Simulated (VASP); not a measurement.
# In: cooling by molecular dynamics

In, I4/mmm (no. 139), 200 atoms in the cell. PBE, molecular dynamics; PAW potentials In (PBE set).

Ensemble: NpT, shape held; Target temperature (K): 817; Final target temperature (K): 107; Forces from: machine-learned force field; Force field trained on: 36 atoms, 2x2x2 mesh.

## Input

INCAR.step1:
```
SYSTEM = In
IBRION = 0
ISIF = 3
ISYM = 0
LANGEVIN_GAMMA = 10
LANGEVIN_GAMMA_L = 5
MDALGO = 3
ML_LMLFF = .TRUE.
ML_MODE = run
ML_OUTBLOCK = 10
NSW = 6000
PMASS = 300
POTIM = 4.0
RANDOM_SEED = 280 0 0
TEBEG = 817
TEEND = 817
```

INCAR.step2, as INCAR.step1 but for:
```
- ML_OUTBLOCK = 10
- NSW = 6000
- TEEND = 817
+ ML_OUTBLOCK = 50
+ NSW = 100000
+ TEEND = 107
```

INCAR.step3, as INCAR.step2 but for:
```
- ML_OUTBLOCK = 50
- NSW = 100000
- TEBEG = 817
+ ML_OUTBLOCK = 10
+ NSW = 5000
+ TEBEG = 107
```

KPOINTS:
```
k-points
0
Gamma
  1 1 1
```

ICONST:
```
LA 1 2 0
LA 1 3 0
LA 2 3 0
LR 1 0
LR 2 0
LR 3 0
S 1 0 0 0 0 0 0
S 0 1 0 0 0 0 0
S 0 0 1 0 0 0 0
S 0 0 0 1 -1 0 0
S 0 0 0 1.2174694 0 -1 0
```

POSCAR.step1:
```
In
1.0
   16.2547000000      0.0000000000      0.0000000000
    0.0000000000     16.2547000000      0.0000000000
    0.0000000000      0.0000000000     19.7896000000
In
200
Direct
    0.0000000000      0.0000000000      0.0000000000
    0.0000000000      0.0000000000      0.2500000000
    0.0000000000      0.0000000000      0.5000000000
    0.0000000000      0.0000000000      0.7500000000
    0.0000000000      0.2000000000      0.0000000000
    0.0000000000      0.2000000000      0.2500000000
    0.0000000000      0.2000000000      0.5000000000
    0.0000000000      0.2000000000      0.7500000000
    0.0000000000      0.4000000000      0.0000000000
    0.0000000000      0.4000000000      0.2500000000
    0.0000000000      0.4000000000      0.5000000000
    0.0000000000      0.4000000000      0.7500000000
    0.0000000000      0.6000000000      0.0000000000
    0.0000000000      0.6000000000      0.2500000000
    0.0000000000      0.6000000000      0.5000000000
    0.0000000000      0.6000000000      0.7500000000
    0.0000000000      0.8000000000      0.0000000000
    0.0000000000      0.8000000000      0.2500000000
    0.0000000000      0.8000000000      0.5000000000
    0.0000000000      0.8000000000      0.7500000000
    0.2000000000      0.0000000000      0.0000000000
    0.2000000000      0.0000000000      0.2500000000
    0.2000000000      0.0000000000      0.5000000000
    0.2000000000      0.0000000000      0.7500000000
    0.2000000000      0.2000000000      0.0000000000
    0.2000000000      0.2000000000      0.2500000000
    0.2000000000      0.2000000000      0.5000000000
    0.2000000000      0.2000000000      0.7500000000
    0.2000000000      0.4000000000      0.0000000000
    0.2000000000      0.4000000000      0.2500000000
    0.2000000000      0.4000000000      0.5000000000
    0.2000000000      0.4000000000      0.7500000000
    0.2000000000      0.6000000000      0.0000000000
    0.2000000000      0.6000000000      0.2500000000
    0.2000000000      0.6000000000      0.5000000000
    0.2000000000      0.6000000000      0.7500000000
    0.2000000000      0.8000000000      0.0000000000
    0.2000000000      0.8000000000      0.2500000000
    0.2000000000      0.8000000000      0.5000000000
    0.2000000000      0.8000000000      0.7500000000
    0.4000000000      0.0000000000      0.0000000000
    0.4000000000      0.0000000000      0.2500000000
    0.4000000000      0.0000000000      0.5000000000
    0.4000000000      0.0000000000      0.7500000000
    0.4000000000      0.2000000000      0.0000000000
    0.4000000000      0.2000000000      0.2500000000
    0.4000000000      0.2000000000      0.5000000000
    0.4000000000      0.2000000000      0.7500000000
    0.4000000000      0.4000000000      0.0000000000
    0.4000000000      0.4000000000      0.2500000000
    0.4000000000      0.4000000000      0.5000000000
    0.4000000000      0.4000000000      0.7500000000
    0.4000000000      0.6000000000      0.0000000000
    0.4000000000      0.6000000000      0.2500000000
    0.4000000000      0.6000000000      0.5000000000
    0.4000000000      0.6000000000      0.7500000000
    0.4000000000      0.8000000000      0.0000000000
    0.4000000000      0.8000000000      0.2500000000
    0.4000000000      0.8000000000      0.5000000000
    0.4000000000      0.8000000000      0.7500000000
    0.6000000000      0.0000000000      0.0000000000
    0.6000000000      0.0000000000      0.2500000000
    0.6000000000      0.0000000000      0.5000000000
    0.6000000000      0.0000000000      0.7500000000
    0.6000000000      0.2000000000      0.0000000000
    0.6000000000      0.2000000000      0.2500000000
    0.6000000000      0.2000000000      0.5000000000
    0.6000000000      0.2000000000      0.7500000000
    0.6000000000      0.4000000000      0.0000000000
[... 79 lines left out ...]
    0.5000000000      0.5000000000      0.1250000000
    0.5000000000      0.5000000000      0.3750000000
    0.5000000000      0.5000000000      0.6250000000
    0.5000000000      0.5000000000      0.8750000000
    0.5000000000      0.7000000000      0.1250000000
    0.5000000000      0.7000000000      0.3750000000
    0.5000000000      0.7000000000      0.6250000000
    0.5000000000      0.7000000000      0.8750000000
    0.5000000000      0.9000000000      0.1250000000
    0.5000000000      0.9000000000      0.3750000000
    0.5000000000      0.9000000000      0.6250000000
    0.5000000000      0.9000000000      0.8750000000
    0.7000000000      0.1000000000      0.1250000000
    0.7000000000      0.1000000000      0.3750000000
    0.7000000000      0.1000000000      0.6250000000
    0.7000000000      0.1000000000      0.8750000000
    0.7000000000      0.3000000000      0.1250000000
    0.7000000000      0.3000000000      0.3750000000
    0.7000000000      0.3000000000      0.6250000000
    0.7000000000      0.3000000000      0.8750000000
    0.7000000000      0.5000000000      0.1250000000
    0.7000000000      0.5000000000      0.3750000000
    0.7000000000      0.5000000000      0.6250000000
    0.7000000000      0.5000000000      0.8750000000
    0.7000000000      0.7000000000      0.1250000000
    0.7000000000      0.7000000000      0.3750000000
    0.7000000000      0.7000000000      0.6250000000
    0.7000000000      0.7000000000      0.8750000000
    0.7000000000      0.9000000000      0.1250000000
    0.7000000000      0.9000000000      0.3750000000
    0.7000000000      0.9000000000      0.6250000000
    0.7000000000      0.9000000000      0.8750000000
    0.9000000000      0.1000000000      0.1250000000
    0.9000000000      0.1000000000      0.3750000000
    0.9000000000      0.1000000000      0.6250000000
    0.9000000000      0.1000000000      0.8750000000
    0.9000000000      0.3000000000      0.1250000000
    0.9000000000      0.3000000000      0.3750000000
    0.9000000000      0.3000000000      0.6250000000
    0.9000000000      0.3000000000      0.8750000000
    0.9000000000      0.5000000000      0.1250000000
    0.9000000000      0.5000000000      0.3750000000
    0.9000000000      0.5000000000      0.6250000000
    0.9000000000      0.5000000000      0.8750000000
    0.9000000000      0.7000000000      0.1250000000
    0.9000000000      0.7000000000      0.3750000000
    0.9000000000      0.7000000000      0.6250000000
    0.9000000000      0.7000000000      0.8750000000
    0.9000000000      0.9000000000      0.1250000000
    0.9000000000      0.9000000000      0.3750000000
    0.9000000000      0.9000000000      0.6250000000
    0.9000000000      0.9000000000      0.8750000000
```

Commands (each step's output is kept before the next begins):
```
cat potpaw_PBE.64/In/POTCAR > POTCAR
cp ../ML_FF ML_FF
cp INCAR.step1 INCAR
cp POSCAR.step1 POSCAR
mpirun -np 8 vasp_std > vasp.out
cp CONTCAR POSCAR
cp ../ML_FF ML_FF
cp INCAR.step2 INCAR
mpirun -np 8 vasp_std > vasp.out
cp CONTCAR POSCAR
cp ../ML_FF ML_FF
cp INCAR.step3 INCAR
mpirun -np 8 vasp_std > vasp.out
```

## Result

- Mean volume (Å³/atom): 28.256
- First-shell coordination: In-In 14.1
- Mean temperature (K): 104
- Standard error of the mean temperature (K): 0.3
- Relative fluctuation of the kinetic energy: 0.056
- Canonical value of that fluctuation: 0.058
- Standard error of the mean volume (Å³/atom): 0.0070
- Mean pressure (GPa): 0.00
- Force error on the training data (eV/Å): 0.043
- Energy error on the training data (eV/atom): 0.0081

Course of the run:

| Time (fs) | Temperature (K) | Potential energy less the first (meV/atom) | Volume (Å³/atom) |
|---|---|---|---|
| 40 | 101 | 0.0 | 28.233 |
| 1560 | 101 | -0.9 | 28.280 |
| 3040 | 108 | 0.2 | 28.299 |
| 4560 | 103 | -1.1 | 28.131 |
| 6240 | 92 | -0.5 | 28.233 |
| 7760 | 105 | 0.6 | 28.242 |
| 9280 | 105 | -0.6 | 28.261 |
| 10760 | 101 | -0.8 | 28.356 |
| 12280 | 90 | -2.5 | 28.186 |
| 13800 | 107 | -0.8 | 28.139 |
| 15480 | 105 | -0.3 | 28.201 |
| 17000 | 100 | -1.1 | 28.267 |
| 18480 | 102 | -1.5 | 28.242 |
| 20000 | 102 | -0.7 | 28.332 |

REPORT:
```
MDALGO =   3
        LANGEVIN_GAMMA =    10.000
      LANGEVIN_GAMMA_L =     5.000
               SCALING =       0
                 CNEXP =     9.000   14.000
                 PMASS =   300.00000
   LATTICE_CONSTRAINTS =   T T T (X,Y,Z) = 9 degree(s) of freedom
           EQUI_REGIME =      0
          SHAKEMAXITER =      1000
              SHAKETOL =   0.100000E-04
          SHAKETOLSOFT =   0.100000E-04
              SHAKESCA =    2.00000000
           RANDOM_SEED =               280                0                0

   original number of atomic DOF:        600
   number of independent constraints:      5
   number of active DOF:                 595

  Atomic velocities initialized by STEP_tb

  Lattice velocities initialized by STEP_tb

========================================
         MD step No.      10
========================================

  RATTLE_vel converged in    3 steps

  >Const_vel
   cv> S  -0.153966E-19
   cv> S  -0.440395E-20
   cv> S  -0.103863E-19
   cv> S  -0.664185E-19
   cv> S  -0.108420E-18

  RATTLE_vel converged in    3 steps

  >Const_vel
   cv> S  -0.218055E-19
   cv> S   0.372183E-20
   cv> S  -0.192430E-19
   cv> S  -0.460126E-19
   cv> S  -0.108420E-18

[... left out ...]
   cv> S   0.000000E+00

  RATTLE_vel converged in    3 steps

  >Const_vel
   cv> S   0.454002E-21
   cv> S   0.991244E-20
   cv> S   0.337964E-20
   cv> S   0.623616E-19
   cv> S   0.000000E+00

  RATTLE_pos converged in    6 steps

  >Const_coord
   cc> S    1.57080   1.57080 -0.511133E-06
   cc> S    1.57080   1.57080 -0.221025E-06
   cc> S    1.57080   1.57080  0.399793E-07
   cc> S    0.00001   0.00001 -0.303007E-05
   cc> S   -0.00001  -0.00001  0.390594E-05

   p_b>      0.000     -1.314      0.513     -0.801

   t_b>    107.000    102.998     47.134    102.172

  >Energies
                    E_tot             E_pot             E_kin               EPS                ES
   e_b>   -0.50758310E+03   -0.51026409E+03    0.26809860E+01    0.00000000E+00    0.00000000E+00

           RANDOM_SEED =               280            91218                6
```

REPORT.step1:
```
MDALGO =   3
        LANGEVIN_GAMMA =    10.000
      LANGEVIN_GAMMA_L =     5.000
               SCALING =       0
                 CNEXP =     9.000   14.000
                 PMASS =   300.00000
   LATTICE_CONSTRAINTS =   T T T (X,Y,Z) = 9 degree(s) of freedom
           EQUI_REGIME =      0
          SHAKEMAXITER =      1000
              SHAKETOL =   0.100000E-04
          SHAKETOLSOFT =   0.100000E-04
              SHAKESCA =    2.00000000
           RANDOM_SEED =               280                0                0

   original number of atomic DOF:        600
   number of independent constraints:      5
   number of active DOF:                 595

  Atomic velocities initialized by STEP_tb

  Lattice velocities initialized by STEP_tb

========================================
         MD step No.      10
========================================

  RATTLE_vel converged in    3 steps

  >Const_vel
   cv> S   0.229977E-19
   cv> S   0.228976E-19
   cv> S  -0.516323E-19
   cv> S   0.458990E-17
   cv> S   0.346945E-17

  RATTLE_vel converged in    3 steps

  >Const_vel
   cv> S   0.214955E-19
   cv> S  -0.297279E-19
   cv> S  -0.514943E-19
   cv> S  -0.321948E-17
   cv> S   0.000000E+00

[... left out ...]
   cv> S  -0.216840E-18

  RATTLE_vel converged in    3 steps

  >Const_vel
   cv> S   0.327660E-19
   cv> S   0.922435E-20
   cv> S  -0.227197E-19
   cv> S  -0.236212E-19
   cv> S  -0.433681E-18

  RATTLE_pos converged in    7 steps

  >Const_coord
   cc> S    1.57080   1.57080 -0.164276E-06
   cc> S    1.57080   1.57080 -0.256922E-06
   cc> S    1.57080   1.57080 -0.122438E-05
   cc> S    0.00000  -0.00001 -0.692605E-05
   cc> S   -0.00000   0.00001  0.770292E-05

   p_b>      0.000     -6.613      3.392     -3.221

   t_b>    817.000    797.931    269.330    790.119

  >Energies
                    E_tot             E_pot             E_kin               EPS                ES
   e_b>   -0.45662784E+03   -0.47736052E+03    0.20732678E+02    0.00000000E+00    0.00000000E+00

           RANDOM_SEED =               280           309219                7
```

REPORT.step2:
```
MDALGO =   3
        LANGEVIN_GAMMA =    10.000
      LANGEVIN_GAMMA_L =     5.000
               SCALING =       0
                 CNEXP =     9.000   14.000
                 PMASS =   300.00000
   LATTICE_CONSTRAINTS =   T T T (X,Y,Z) = 9 degree(s) of freedom
           EQUI_REGIME =      0
          SHAKEMAXITER =      1000
              SHAKETOL =   0.100000E-04
          SHAKETOLSOFT =   0.100000E-04
              SHAKESCA =    2.00000000
           RANDOM_SEED =               280                0                0

   original number of atomic DOF:        600
   number of independent constraints:      5
   number of active DOF:                 595

  Atomic velocities initialized by STEP_tb

  Lattice velocities initialized by STEP_tb

========================================
         MD step No.      50
========================================

  RATTLE_vel converged in    3 steps

  >Const_vel
   cv> S  -0.370326E-19
   cv> S  -0.265571E-19
   cv> S   0.157229E-20
   cv> S  -0.146842E-18
   cv> S   0.867362E-18

  RATTLE_vel converged in    3 steps

  >Const_vel
   cv> S  -0.297370E-19
   cv> S  -0.902485E-20
   cv> S  -0.229233E-20
   cv> S   0.678817E-20
   cv> S   0.000000E+00

[... left out ...]
   cv> S  -0.650521E-18

  RATTLE_vel converged in    3 steps

  >Const_vel
   cv> S   0.921203E-20
   cv> S  -0.117845E-19
   cv> S   0.947458E-20
   cv> S   0.854059E-19
   cv> S  -0.216840E-18

  RATTLE_pos converged in   16 steps

  >Const_coord
   cc> S    1.57080   1.57080 -0.606106E-09
   cc> S    1.57080   1.57080  0.642937E-10
   cc> S    1.57080   1.57080  0.580409E-09
   cc> S    0.00001   0.00001  0.607308E-05
   cc> S   -0.00001  -0.00001 -0.676574E-05

   p_b>      0.000     -0.128      0.492      0.364

   t_b>    107.000     97.161     29.242     96.157

  >Energies
                    E_tot             E_pot             E_kin               EPS                ES
   e_b>   -0.50766233E+03   -0.51018548E+03    0.25231582E+01    0.00000000E+00    0.00000000E+00

           RANDOM_SEED =               280           801221              121
```

OSZICAR:
```
10 T=   101. E= -.50745833E+03 F= -.51011798E+03 E0= -.51011798E+03  EK= 0.26596E+01 SP= 0.00E+00 SK= 0.00E+00
     20 T=    99. E= -.50761741E+03 F= -.51022654E+03 E0= -.51022654E+03  EK= 0.26091E+01 SP= 0.00E+00 SK= 0.00E+00
     30 T=    97. E= -.50769799E+03 F= -.51025422E+03 E0= -.51025422E+03  EK= 0.25562E+01 SP= 0.00E+00 SK= 0.00E+00
     40 T=   102. E= -.50766281E+03 F= -.51032880E+03 E0= -.51032880E+03  EK= 0.26660E+01 SP= 0.00E+00 SK= 0.00E+00
     50 T=   104. E= -.50755549E+03 F= -.51027927E+03 E0= -.51027927E+03  EK= 0.27238E+01 SP= 0.00E+00 SK= 0.00E+00
     60 T=   100. E= -.50765957E+03 F= -.51027183E+03 E0= -.51027183E+03  EK= 0.26123E+01 SP= 0.00E+00 SK= 0.00E+00
     70 T=   110. E= -.50734348E+03 F= -.51022099E+03 E0= -.51022099E+03  EK= 0.28775E+01 SP= 0.00E+00 SK= 0.00E+00
     80 T=   107. E= -.50734872E+03 F= -.51015206E+03 E0= -.51015206E+03  EK= 0.28033E+01 SP= 0.00E+00 SK= 0.00E+00
     90 T=    95. E= -.50761818E+03 F= -.51009876E+03 E0= -.51009876E+03  EK= 0.24806E+01 SP= 0.00E+00 SK= 0.00E+00
    100 T=    99. E= -.50752943E+03 F= -.51013293E+03 E0= -.51013293E+03  EK= 0.26035E+01 SP= 0.00E+00 SK= 0.00E+00
[... left out ...]
   4230 T=   108. E= -.50745884E+03 F= -.51028314E+03 E0= -.51028314E+03  EK= 0.28243E+01 SP= 0.00E+00 SK= 0.00E+00
   4360 T=   107. E= -.50747847E+03 F= -.51028983E+03 E0= -.51028983E+03  EK= 0.28114E+01 SP= 0.00E+00 SK= 0.00E+00
   4490 T=   104. E= -.50752554E+03 F= -.51026560E+03 E0= -.51026560E+03  EK= 0.27401E+01 SP= 0.00E+00 SK= 0.00E+00
   4620 T=   102. E= -.50775785E+03 F= -.51042505E+03 E0= -.51042505E+03  EK= 0.26672E+01 SP= 0.00E+00 SK= 0.00E+00
   4740 T=    97. E= -.50765540E+03 F= -.51019159E+03 E0= -.51019159E+03  EK= 0.25362E+01 SP= 0.00E+00 SK= 0.00E+00
   4870 T=   104. E= -.50759086E+03 F= -.51030977E+03 E0= -.51030977E+03  EK= 0.27189E+01 SP= 0.00E+00 SK= 0.00E+00
   5000 T=   102. E= -.50758310E+03 F= -.51026409E+03 E0= -.51026409E+03  EK= 0.26810E+01 SP= 0.00E+00 SK= 0.00E+00
```

OSZICAR.step1:
```
10 T=   728. E= -.48937799E+03 F= -.50848127E+03 E0= -.50848127E+03  EK= 0.19103E+02 SP= 0.00E+00 SK= 0.00E+00
     20 T=   667. E= -.48744271E+03 F= -.50495540E+03 E0= -.50495540E+03  EK= 0.17513E+02 SP= 0.00E+00 SK= 0.00E+00
     30 T=   669. E= -.48439742E+03 F= -.50195851E+03 E0= -.50195851E+03  EK= 0.17561E+02 SP= 0.00E+00 SK= 0.00E+00
     40 T=   621. E= -.48175972E+03 F= -.49805285E+03 E0= -.49805285E+03  EK= 0.16293E+02 SP= 0.00E+00 SK= 0.00E+00
     50 T=   626. E= -.47761967E+03 F= -.49404416E+03 E0= -.49404416E+03  EK= 0.16424E+02 SP= 0.00E+00 SK= 0.00E+00
     60 T=   664. E= -.47617793E+03 F= -.49359656E+03 E0= -.49359656E+03  EK= 0.17419E+02 SP= 0.00E+00 SK= 0.00E+00
     70 T=   809. E= -.47234735E+03 F= -.49357188E+03 E0= -.49357188E+03  EK= 0.21225E+02 SP= 0.00E+00 SK= 0.00E+00
     80 T=   842. E= -.47150907E+03 F= -.49360070E+03 E0= -.49360070E+03  EK= 0.22092E+02 SP= 0.00E+00 SK= 0.00E+00
     90 T=   797. E= -.47194859E+03 F= -.49287036E+03 E0= -.49287036E+03  EK= 0.20922E+02 SP= 0.00E+00 SK= 0.00E+00
    100 T=   805. E= -.47179510E+03 F= -.49291811E+03 E0= -.49291811E+03  EK= 0.21123E+02 SP= 0.00E+00 SK= 0.00E+00
[... left out ...]
   5080 T=   840. E= -.45856921E+03 F= -.48060876E+03 E0= -.48060876E+03  EK= 0.22040E+02 SP= 0.00E+00 SK= 0.00E+00
   5230 T=   839. E= -.45801290E+03 F= -.48003507E+03 E0= -.48003507E+03  EK= 0.22022E+02 SP= 0.00E+00 SK= 0.00E+00
   5390 T=   778. E= -.45862440E+03 F= -.47903282E+03 E0= -.47903282E+03  EK= 0.20408E+02 SP= 0.00E+00 SK= 0.00E+00
   5540 T=   871. E= -.45507490E+03 F= -.47793148E+03 E0= -.47793148E+03  EK= 0.22857E+02 SP= 0.00E+00 SK= 0.00E+00
   5690 T=   824. E= -.45710481E+03 F= -.47872309E+03 E0= -.47872309E+03  EK= 0.21618E+02 SP= 0.00E+00 SK= 0.00E+00
   5850 T=   773. E= -.45975421E+03 F= -.48002654E+03 E0= -.48002654E+03  EK= 0.20272E+02 SP= 0.00E+00 SK= 0.00E+00
   6000 T=   790. E= -.45662784E+03 F= -.47736052E+03 E0= -.47736052E+03  EK= 0.20733E+02 SP= 0.00E+00 SK= 0.00E+00
```

OSZICAR.step2:
```
50 T=   810. E= -.45593503E+03 F= -.47718111E+03 E0= -.47718111E+03  EK= 0.21246E+02 SP= 0.00E+00 SK= 0.00E+00
    100 T=   799. E= -.45761838E+03 F= -.47857663E+03 E0= -.47857663E+03  EK= 0.20958E+02 SP= 0.00E+00 SK= 0.00E+00
    150 T=   785. E= -.45916443E+03 F= -.47975390E+03 E0= -.47975390E+03  EK= 0.20589E+02 SP= 0.00E+00 SK= 0.00E+00
    200 T=   735. E= -.46020400E+03 F= -.47948166E+03 E0= -.47948166E+03  EK= 0.19278E+02 SP= 0.00E+00 SK= 0.00E+00
    250 T=   812. E= -.45851433E+03 F= -.47981196E+03 E0= -.47981196E+03  EK= 0.21298E+02 SP= 0.00E+00 SK= 0.00E+00
    300 T=   849. E= -.45823558E+03 F= -.48050700E+03 E0= -.48050700E+03  EK= 0.22271E+02 SP= 0.00E+00 SK= 0.00E+00
    350 T=   782. E= -.45798854E+03 F= -.47851449E+03 E0= -.47851449E+03  EK= 0.20526E+02 SP= 0.00E+00 SK= 0.00E+00
    400 T=   729. E= -.46286387E+03 F= -.48198889E+03 E0= -.48198889E+03  EK= 0.19125E+02 SP= 0.00E+00 SK= 0.00E+00
    450 T=   873. E= -.45726013E+03 F= -.48017453E+03 E0= -.48017453E+03  EK= 0.22914E+02 SP= 0.00E+00 SK= 0.00E+00
    500 T=   873. E= -.45736463E+03 F= -.48026819E+03 E0= -.48026819E+03  EK= 0.22904E+02 SP= 0.00E+00 SK= 0.00E+00
[... left out ...]
  84600 T=   186. E= -.50070067E+03 F= -.50558003E+03 E0= -.50558003E+03  EK= 0.48794E+01 SP= 0.00E+00 SK= 0.00E+00
  87200 T=   192. E= -.50234129E+03 F= -.50737472E+03 E0= -.50737472E+03  EK= 0.50334E+01 SP= 0.00E+00 SK= 0.00E+00
  89750 T=   175. E= -.50328186E+03 F= -.50786162E+03 E0= -.50786162E+03  EK= 0.45798E+01 SP= 0.00E+00 SK= 0.00E+00
  92300 T=   165. E= -.50362452E+03 F= -.50796679E+03 E0= -.50796679E+03  EK= 0.43423E+01 SP= 0.00E+00 SK= 0.00E+00
  94850 T=   125. E= -.50627230E+03 F= -.50954833E+03 E0= -.50954833E+03  EK= 0.32760E+01 SP= 0.00E+00 SK= 0.00E+00
  97450 T=   127. E= -.50592759E+03 F= -.50926354E+03 E0= -.50926354E+03  EK= 0.33359E+01 SP= 0.00E+00 SK= 0.00E+00
 100000 T=    96. E= -.50766233E+03 F= -.51018548E+03 E0= -.51018548E+03  EK= 0.25232E+01 SP= 0.00E+00 SK= 0.00E+00
```

Limits: the forces come from a machine-learned force field (ML_FF) trained on 36 atoms, 2x2x2 mesh in a run that isn't shown, not from a calculation at each step; the averages are those of the final hold alone, after the cooling.

VASP 6.6.1 took 350 s on 8 cores (AMD EPYC 9R45 (Zen 5)), a shared host.
